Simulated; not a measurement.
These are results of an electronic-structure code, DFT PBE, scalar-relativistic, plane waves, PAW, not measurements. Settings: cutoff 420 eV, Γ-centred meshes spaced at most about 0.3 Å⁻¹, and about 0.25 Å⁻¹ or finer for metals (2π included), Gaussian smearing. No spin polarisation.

These are static total energies at zero pressure.

**Question.** Order these relaxed structures of Zn₂Cl by energy, lowest first, with the energy over the lowest of them.
A.

Space group P222_1 (No. 17). a = 5.270 Å, b = 6.460 Å, c = 3.705 Å, α = 90.00°, β = 90.00°, γ = 90.00°
```csv
atom,site,symmetry,x,y,z
Zn,2a,2..,0.6727,0.0000,0.0000
Zn,2d,.2.,0.5000,0.3615,0.2500
Cl,2c,.2.,0.0000,0.2274,0.7500
```

B.

Space group I4_1/amd:1 (No. 141). a = 4.982 Å, b = 4.982 Å, c = 10.577 Å, α = 90.00°, β = 90.00°, γ = 90.00°
| atom | site | symmetry | x | y | z |
| --- | --- | --- | --- | --- | --- |
| Zn | 8e | 2mm. | 0.0000 | 0.5000 | 0.3874 |
| Cl | 4b | -4m2 | 0.5000 | 0.0000 | 0.2500 |

C.

Space group Cmcm (No. 63). a = 11.348 Å, b = 6.964 Å, c = 3.217 Å, α = 90.00°, β = 90.00°, γ = 90.00°
| atom | site | symmetry | x | y | z |
| --- | --- | --- | --- | --- | --- |
| Zn | 8g | ..m | 0.1782 | 0.8424 | 0.2500 |
| Cl | 4c | m2m | 0.5000 | 0.2495 | 0.7500 |

**Answer.** A (0 meV/atom), C (82 meV/atom), B (155 meV/atom). Counting Cl atoms around Zn (those within 1.25 times the shortest such distance or 1.15 times the sum of covalent radii; a plus sign parts nearer from farther groups; the shortest distance is added where it is long for a bond; a slash parts the counts of unlike sites): A has Zn 2/4+2 from 3.3 Å; C has Zn 2 from 2.7 Å; B has Zn 2 from 2.8 Å. Origin: A, invented, then shaken at random and relaxed again; B and C, invented.

Cells relaxed within their symmetry can be saddle points. Some types were kept out of the candidates beforehand, so the set may lack a known form.
